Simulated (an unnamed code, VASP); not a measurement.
# AlP3 in VASP and in the unnamed code

```
Al P
1.0
     4.65769    0.00000    0.00000
    -2.32885    4.03368    0.00000
     0.00000    0.00000    7.13328
Al P
2 6
Direct
  0.00000 0.00000 0.00000
  0.00000 0.00000 0.50000
  0.38012 0.00000 0.25000
  0.38012 0.38012 0.75000
  0.00000 0.38012 0.25000
  0.61988 0.00000 0.75000
  0.61988 0.61988 0.25000
  0.00000 0.61988 0.75000
```

Alike in both runs: functional PBE; k mesh 6 × 6 × 4; occupations gaussian, width 0.1 eV; no spin polarisation.

The unnamed code relaxed the structure, and its values are those at the end. VASP's run is a single point on that final structure, the one shown.

```csv
,VASP,unnamed code
version,VASP 6.6.1,unnamed code
potentials or method,"VASP PAW PBE potentials, release 64 (Al, P)","scalar-relativistic, plane waves, PAW"
plane-wave cutoff (eV),520,420
valence electrons in the cell,36,36
```

```tsv
	VASP	unnamed code	unnamed code less VASP
gap on the k mesh at the Fermi level (eV)	none	none	-
pressure (GPa)	0.0	0.2	+0.14
rms of the force components (eV/Å)	0.004	0.001	-0.0030
```

A gap of «none» marks a metal or a gap that the smearing closes.
